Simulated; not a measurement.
## Structure relaxation of CsHS

Theory: DFT PBEsol, scalar-relativistic, plane waves, PAW. Cutoff 420 eV, Γ-centred k mesh, Gaussian smearing, no spin polarisation in the final step.

This is the end of a relaxation of cell and atoms.

```xyz
6
Lattice="4.0634 0.0000 0.0000 0.0000 4.0634 0.0000 0.0000 0.0000 7.8434" Properties=species:S:1:pos:R:3 pbc="T T T"
Cs    2.0317    0.0000    5.4846
Cs    0.0000    2.0317    2.3588
H     0.0000    0.0000    0.0000
H     2.0317    2.0317    0.0000
S     2.0317    0.0000    0.8693
S     0.0000    2.0317    6.9741
```

Energies over the elements count from the elements' standard structures at the same level (H₂ as a molecule), with no empirical corrections.

Question: What space group does it have?

Answer: P4/nmm (No. 129). Conventional cell: a = 4.063 Å, c = 7.843 Å. Cs has 4 H at 3.11 Å and 5 S at 3.23–3.24 Å; H has 4 S at 2.21 Å; around S lie 4 H at 2.21 Å.

Question: How far does it lie from the elements in energy?

Answer: -0.10 eV/atom.

Question: Is it a metal?

Answer: Yes, bands cross the Fermi level on the 10×10×6 mesh.

The final run used a 10×10×6 mesh on its 6-atom cell and 0.10 eV smearing. For metals, differences of a few meV/atom aren't resolved. The cell came from a trial start, so CsHS may not exist in this structure.

Closed-shell ions balance this formula, so the missing gap can be the error of a semilocal functional.

Cost: 3 runs of about 2.4 core-minutes in all, on Arm Neoverse V1 (shared hosts).